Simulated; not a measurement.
Input

```yaml
crystal:
  lattice:
    - [0.0, 2.1072792316, 2.1072792316]
    - [2.1072792316, 0.0, 2.1072792316]
    - [2.1072792316, 2.1072792316, 0.0]
  atoms:
    - { symbol: Nb, position: [0.0, 0.0, 0.0] }
hamiltonian:
  xc: r2scan
  pseudopotentials:
    kind: paw
    paw:
      Nb: "pseudopotentials/Nb.paw"
basis:
  ecutwfc: 500
  fft_grid_basis: typed
kpoints:
  mp_grid: { grid: [21, 21, 21], shift: [0, 0, 0] }
magnetization:
  spin_polarized: false
scf:
  occupations: { method: fermi_dirac, width: 0.1 }
```

Terminal output

```
Engine: dft, x86_64-unknown-linux-gnu
Pseudopotentials: kind: paw
Pseudopotential: Nb, paw, valence charge 13, recommended cutoff 500 eV (meta_gga) 
Functional definition: r2SCAN
  parameter k0 = 0.174
  parameter k1 = 0.065
  parameter a1 = 4.9479
  exchange = r2scan_x(k0 = k0, k1 = k1, a1 = a1)
  correlation = r2scan_c
Crystal: 1 atoms, lattice volume = 18.715 Å³
Basis set: ecut = 500 eV, 531 PW (Γ), exchange–correlation on 96×96×96 points (64 copies of the dense FFT grid, shifted against one another)
Bands: 11, of which v1, the nominal top of the filled ones, is band 7 counted from 1 (6 counted from 0)
Symmetry: 48 space group operations
Space group: Fm-3m (ITA 225), of the structure as read, at distance tolerance 2.7e-5 Å
k-points: 286 of 9261
Non-local potential: Nb, projectors of the file, l = 0: 3, l = 1: 2, l = 2: 2, l = 3: 1
PAW form: soft (Blöchl's): semilocal exchange-correlation on the pseudo side does not see the compensation charge
PAW frozen core: Nb, regenerated for the run's functional (the file was generated under x = pbe(κ = 0.804, μ = 0.2195149727645171), c = pbe(β = 0.06672455060314922))
PAW one-centre angular grid: Nb, 590 points (default); XC on 160 Gauss nodes
Initial density: superposition of atomic densities (neutral atoms: chi_scale 0, normalization atom), corrected by the library's trained network
Initial wavefunctions: pseudopotential atomic-orbital guess
Functional: x = r2scan, c = r2scan; τ floored in thin density (d = 2e-4 eV/Å³)
SCF iter   1: F=—  HF=-4563.320448 eV  |F-HF|=—  |Δ(HF+E_count)|=         —  Δρ=8.85e-3  dr2=1.11e-2  dr2_τ=1.16e-2  ethr=1.77e-3  ⟨swp⟩=5.0  Hψ=19128  notcnv=0
SCF iter   2: F=—  HF=-4563.319933 eV  |F-HF|=—  |Δ(HF+E_count)|=   5.15e-4  Δρ=3.31e-3  dr2=5.60e-4  dr2_τ=5.04e-4  ethr=8.50e-5  ⟨swp⟩=2.8  Hψ=7520  notcnv=0
SCF iter   3: F=—  HF=-4563.320363 eV  |F-HF|=—  |Δ(HF+E_count)|=   4.30e-4  Δρ=1.33e-3  dr2=8.42e-5  dr2_τ=2.05e-5  ethr=4.31e-6  ⟨swp⟩=2.0  Hψ=4055  notcnv=0
SCF iter   4: F=—  HF=-4563.320465 eV  |F-HF|=—  |Δ(HF+E_count)|=   1.02e-4  Δρ=6.23e-5  dr2=3.15e-7  dr2_τ=4.24e-8  ethr=6.47e-7  ⟨swp⟩=3.0  Hψ=4968  notcnv=0
iter 5 did not close the SCF: its close was put off for the readings that it lacked (scf_convergence_deferred on its scf_iter line)
SCF iter   5: F=-4563.320465 eV  HF=-4563.320465 eV  |F-HF|=1.51e-9  |Δ(HF+E_count)|=   2.85e-7  Δρ=8.35e-6  dr2=5.82e-9  dr2_τ=6.95e-9  ethr=2.42e-9  ⟨swp⟩=2.0  Hψ=4999  notcnv=0
SCF iter   6: F=-4563.320465 eV  HF=-4563.320465 eV  |F-HF|=5.46e-12  |Δ(HF+E_count)|=  1.64e-10  Δρ=1.24e-6  dr2=1.14e-10  dr2_τ=3.00e-11  ethr=4.48e-11  ⟨swp⟩=1.0  Hψ=9544  notcnv=0
SCF 1 converged in 6 iterations: F = -4563.320465 eV  dr2 = 1.14e-10
SCF converged after 6 iterations
Free energy (F): -4563.320465 eV
Harris-Foulkes:  -4563.320465 eV  (|F-HF|=5.46e-12)
Internal energy: -4563.275115 eV  (E = F + TS)
E sigma→0 (E₀):  -4563.297790 eV
Entropy (-TS):   -0.045350 eV (-45.350 meV/atom)
Fermi energy:    17.361373 eV
--- Per-component energies (eV) ---
  E_band       = -88.546662
  E_kinetic    = 393.059729
  E_local      = -712.980365  (includes V_loc(G=0)·N_el)
  E_nonlocal   = 119.091381
  E_hartree    = 220.798909
  E_xc         = -169.298625
  E_vxc        = -236.116180  (∫ρ·V_xc dr)
  E_paw        = -3090.074648  (= ΣΔE_a)
  E_vpaw       = -108.023312  (= ΣTr[D̂ρ^β])
  E_aug_tail   = 0.000004  (compensation charges beyond the density's cutoff)
  E_vtau       = 14.824010  (kinetic-family band-sum trace: ∫τ·v_τ [+ j·A + Jᵃ·Aᵃ] dr)
  E_ewald      = -1323.679069
  E_core_change = -0.192431  (= ΣΔE_core)
  E_smearing   = -0.045350  (= −TS)
  E_closure    = 0.000000  (closes the sum)
  Σ components = -4563.320465   (vs F -4563.320465, Δ=0.00e0)
```

Command:

```sh
dft run input.yaml --threads 1 --pin off --max-ram 3584MiB --backend cpu --events-out ev --progress --plain --runs-dir out
```

On 1 thread of Intel(R) Xeon(R) Platinum 8259CL CPU @ 2.50GHz (Skylake/Cascade Lake) (shared host) this took about 8.5 s of wall time and 8.5 s of CPU time.
